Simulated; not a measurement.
AlGaN2 as one 4-atom ordering (P3m1) on the wurtzite lattice (r2SCAN geometry), in the program:

```cif
data_structure
_symmetry_space_group_name_H-M 'P3m1'
_symmetry_Int_Tables_number 156
_cell_length_a 3.1434
_cell_length_b 3.1434
_cell_length_c 5.0930
_cell_angle_alpha 90.000
_cell_angle_beta 90.000
_cell_angle_gamma 120.000
_cell_volume 43.58
loop_
_atom_site_label
_atom_site_type_symbol
_atom_site_symmetry_multiplicity
_atom_site_Wyckoff_symbol
_atom_site_fract_x
_atom_site_fract_y
_atom_site_fract_z
_atom_site_occupancy
Al1 Al 1 b 0.33333 0.66667 0.99727 1
Ga1 Ga 1 c 0.66667 0.33333 0.49927 1
N1 N 1 b 0.33333 0.66667 0.36903 1
N2 N 1 c 0.66667 0.33333 0.88442 1
```

G0W0@r2SCAN with 238 empty bands, a screening cutoff of 180 eV and a 6×6×4 mesh (PAW, contour deformation) gives 4.580 eV over the mesh points, from an r2SCAN gap of 3.394 eV; it sums over 251 bands with 245 plane waves in the screening and a wave cutoff of 500 eV. G0W0 here is at a finite number of bands, screening cutoff and k mesh, not at the basis limit. No spin polarisation and no zero-point or thermal motion; the cell was built from a prototype and may be hypothetical.

(1) Estimate the gap with starting point PBE, with them a wave cutoff of 420 eV.

(2) Estimate the gap with potentials of the kind norm-conserving, with them a wave cutoff of 1252 eV.

(3) Estimate the gap with empty bands 463, screening cutoff 260 eV.

Answers

(1) 4.303 eV (-0.276 eV), from a Kohn-Sham gap of 2.894 eV.

(2) 4.652 eV (+0.073 eV), from a Kohn-Sham gap of 3.436 eV.

(3) 4.567 eV (-0.012 eV), from a Kohn-Sham gap of 3.394 eV.

The runs are scalar-relativistic, without spin-orbit coupling.

With a shallow d shell on the cation, G0W0 converges slowly in bands and cutoff, so these values are in doubt.

Run times: 4 timed runs behind this (inputs of 4 atoms) needed 19 to 52 s of wall time each, on one NVIDIA H100 GPU, with 2 threads of AMD EPYC 7R13 (Zen 3). The hosts were shared with other jobs. The program was a development build.
